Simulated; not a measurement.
## 5 guesses for In5O and where they end

Method: DFT PBE, scalar-relativistic, plane waves, PAW. All cells share a 420 eV cutoff and Γ-centred k meshes spaced at most about 0.3 Å⁻¹ (about 0.25 or finer for metals, 2π included). Collinear spin in cells that started with moments and kept them past the coarse steps, no spin elsewhere.

Each guess was relaxed in cell and atoms at zero pressure, within the symmetry of its start. Temperature and zero-point effects are left out. Coordination counts In atoms around O (those within 1.25 times the shortest such distance or 1.15 times the sum of covalent radii, 1.27 where that leaves under three; a plus sign parts nearer from farther groups; the shortest distance is added where it exceeds 1.18 times the sum of covalent radii).

```csv
guess,made from,start group,V start (Å³/atom),end group,V end (Å³/atom),coordination at the end,gap on mesh (eV),largest moment (μB),E over the lowest end (meV/atom)
1,random cell,R-3m,23.7,R-3m,24.2,O 6 from 2.7 Å,0,-,0
2,NdIr5 type,P6/mmm,24.3,P6/mmm,28.4,O 6+12 from 3.4 Å,0,0.8,466
3,TmCu5 type,F-43m,19.4,?,?,?,?,?,?
4,random cell,P6/mmm,21.9,P6/mmm,44.8,O 2,0,-,151
5,BaSn5 type,P6/mmm,23.6,P6/mmm,24.2,O 2+12 from 3.0 Å,0,-,213
```

Guess 3 as it starts:

```
In O
1.0
     0.00000    3.87704    3.87704
     3.87704    0.00000    3.87704
     3.87704    3.87704    0.00000
In O
5 1
Direct
  0.12500 0.62500 0.62500
  0.62500 0.62500 0.62500
  0.62500 0.12500 0.62500
  0.62500 0.62500 0.12500
  0.25000 0.25000 0.25000
  0.00000 0.00000 0.00000
```

Question: Fill in the missing row: what does this guess relax into, and where does it rank?

Answer: It ends in space group F-43m (No. 216), with a = 8.583 Å, 26.3 Å³/atom and no gap, without spin. It lies 0.41 eV/atom over the lowest end, above guess 5 and below guess 2. Counting In atoms around O, this end has O 16 from 3.6 Å and the lowest (guess 1) has O 6 from 2.7 Å.

```yaml
crystal:
  lattice:
    - [0.00000, 4.29155, 4.29155]
    - [4.29155, 0.00000, 4.29155]
    - [4.29155, 4.29155, 0.00000]
  atoms:
    - { symbol: In, position: [0.62540, 0.62540, 0.62540] }
    - { symbol: In, position: [0.12379, 0.62540, 0.62540] }
    - { symbol: In, position: [0.62540, 0.62540, 0.12379] }
    - { symbol: In, position: [0.62540, 0.12379, 0.62540] }
    - { symbol: In, position: [0.25000, 0.25000, 0.25000] }
    - { symbol: O, position: [0.00000, 0.00000, 0.00000] }
```

Energies over the elements count from the elements' standard structures at the same level (O₂ as a molecule), with no fitted energy shifts.

Question: Is the lowest end bound against the elements?

Answer: Yes: its formation energy is −0.08 eV/atom. A negative formation energy is needed for stability but isn't enough: competing phases decide.

Weakly bound directions are ill-defined at this level, which has no dispersion term (P6/mmm at 44.8 Å³/atom), and this can change margins and order among such cells. Another magnetic order may lie lower. Cells relaxed within their symmetry can be saddle points. A lower structure may well exist outside this small set. Some structure types and database cells were kept out of the candidates from the start, so a known form may be missing.

The ranking reflects a competition between In–O bonding and metallic In–In cohesion. The cage-like ends of guesses 2 and 3 hold oxygen too far from indium for effective overlap and lie highest. Short contacts alone don't decide the order, though: guess 4 has close two-fold In–O bonding but lies above guess 1, whose contacts from 2.7 Å are long for In–O bonds. Its very open cell probably sacrifices much of the In–In bonding that guess 1 retains. The missing gaps fit the composition, as oxygen can take up only a small part of the indium valence electrons. The moment in guess 2 suggests an incompletely filled, nearly atomic O 2p shell.

Binding against the elements is a weak test here, because indium(III) oxide is strongly exothermic. With a formation energy of only −0.08 eV/atom, even the lowest end would be expected to separate into indium metal and that oxide. The result therefore doesn't support In5O as a stable bulk suboxide.

Run times: 5 of the runs behind this (PBE cell relaxation; inputs of 6 atoms) took 1.7 to 9.1 min of wall time each (median 4.5 min), on one thread of Intel Xeon at 2.5 GHz (Skylake/Cascade Lake). Launch command: `dft run input.yaml --threads 1 --pin off --max-ram 2560MiB --backend cpu --events-out ev --progress --plain --runs-dir out`. The hosts were shared, so the times are rough. The program was a development build.
